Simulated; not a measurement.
Put Be₃NiS₄ in P-43m (No. 215): Be on 3d; Ni on 1a; S on 4e. A trial structure of Be₃NiS₄ was built thus: species swapped into a database cell of NbCu3Se4, with Ni on the Nb sites, Be on the Cu sites and S on the Se sites.

Computed with DFT PBE, scalar-relativistic, plane waves, PAW. Cutoff 420 eV, Γ-centred mesh, Gaussian smearing, collinear spin.

Energies over the elements count from the elements' standard structures at the same level, with no fitted energy shifts.

Problem. Give the relaxed lattice parameters and positions.

Solution.

Space group P-43m (No. 215). a = 4.974 Å, b = 4.974 Å, c = 4.974 Å, α = 90.00°, β = 90.00°, γ = 90.00°
```json
{"atom": "Be", "site": "3d", "symmetry": "-42.m", "x": "0.5000", "y": "0.0000", "z": "0.0000"}
{"atom": "Ni", "site": "1a", "symmetry": "-43m", "x": "0.0000", "y": "0.0000", "z": "0.0000"}
{"atom": "S", "site": "4e", "symmetry": ".3m", "x": "0.2570", "y": "0.2570", "z": "0.2570"}
```

Be is surrounded by 4 S at 2.17 Å and 2 Ni at 2.49 Å; Ni is surrounded by 4 S at 2.21 Å and 6 Be at 2.49 Å; S is surrounded by 3 Be at 2.17 Å and 1 Ni at 2.21 Å. Another local minimum with the same sites may exist.

Problem. Where does its energy lie, and is it a metal?

Solution. The formation energy is −0.61 eV/atom, the gap on the 6×6×6 mesh of the 8-atom cell is 0 eV (a metal) and the net moment per atom is 0.24 μB. The moment by site is Ni 0.9; S 0.1 (×4) μB.

The last run used collinear spin and Gaussian smearing of 0.10 eV. No Hubbard U is applied to the 3d shell of Ni. The reference form of S is held partly by dispersion forces, which this level lacks. The magnetic state reached may not be the lowest. A structure relaxed within its symmetry needn't be a true minimum. Another cell of the same search, in P-43m, lies 167 meV/atom lower, so this cell isn't the stable form at this level. Site moments count only spheres around the atoms; the net moment includes the space between them.

Time and hardware: 3 of the runs behind this (PBE cell relaxation; inputs of 8 atoms) needed 17 to 46 s of wall time each, on one thread of Intel Xeon 6975P-C (Granite Rapids). Launch command: `dft run input.yaml --threads 1 --pin off --max-ram 2560MiB --backend cpu --events-out ev --progress --plain --runs-dir out`. The hosts were shared, so the times are rough. The program was a development build.
